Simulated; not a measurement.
# Which functional gives which lattice for BiF3?

Starting cell:

```xyz
4
Lattice="0.0000 2.8926 2.8926 2.8926 0.0000 2.8926 2.8926 2.8926 0.0000" Properties=species:S:1:pos:R:3 pbc="T T T"
Bi    0.0000    0.0000    0.0000
F     2.8926    2.8926    2.8926
F     1.4463    1.4463    1.4463
F     4.3390    4.3390    4.3390
```

Plane waves and PAW, scalar-relativistic (no spin–orbit coupling), 8×8×8 k-mesh. No spin polarisation. In the setting of the table the starting cell (space group Fm-3m) has 4.091 × 4.091 × 4.091 Å, angles 60.0 / 60.0 / 60.0°. Each functional was followed to zero pressure by scaling the cell, shape and atoms held, then fitted over four more volumes within ±4 % of it.

Q: What cell, stiffness and gap does each give?

A: 
```
   functional  V0 (Å³/atom)                                                 cell  B0 (GPa)  B′ from the pressures  gap on the mesh  cutoff (eV)
         BLYP         12.51  4.136 × 4.136 × 4.136 Å, angles 60.0 / 60.0 / 60.0°       118                    4.7          3.91 eV          420
     PBE + D4         11.89  4.067 × 4.067 × 4.067 Å, angles 60.0 / 60.0 / 60.0°       133                    4.7          4.14 eV          420
BLYP + D3(BJ)         12.03  4.083 × 4.083 × 4.083 Å, angles 60.0 / 60.0 / 60.0°       131                    4.7          4.14 eV          420
 PBE + D3(BJ)         11.89  4.066 × 4.066 × 4.066 Å, angles 60.0 / 60.0 / 60.0°       134                    4.7          4.14 eV          420
  revPBE + D4         12.04  4.085 × 4.085 × 4.085 Å, angles 60.0 / 60.0 / 60.0°       125                    4.9          4.11 eV          420
```

The volumes span 5.2 %, from PBE + D3(BJ) to BLYP, and the stiffness falls as the cell grows. Adding D3(BJ) to BLYP pulls the cell in by 3.9 %.

Caveats: gaps at these levels are rough, and mostly too small; the cell was built on a prototype listed for this compound, which may not be its ambient form.

Points behind the fit for PBE + D3(BJ):

```csv
V (Å³/atom),E − Emin (meV/atom),P (GPa)
11.409,8.54,5.99
11.647,2.07,2.82
11.885,0.00,0.00
12.122,1.83,-2.51
12.360,7.35,-4.76
```

Run times: 30 of the runs behind this (inputs of 4 atoms) took 0.66 to 0.86 s of wall time each (median 0.77 s), on 4 threads of Arm Neoverse V1. Launch command: `dft run input.yaml --threads 4 --pin off --max-ram 8192MiB --backend cpu --events-out ev --progress --plain --runs-dir out`. The hosts were shared, and the program was a development build.
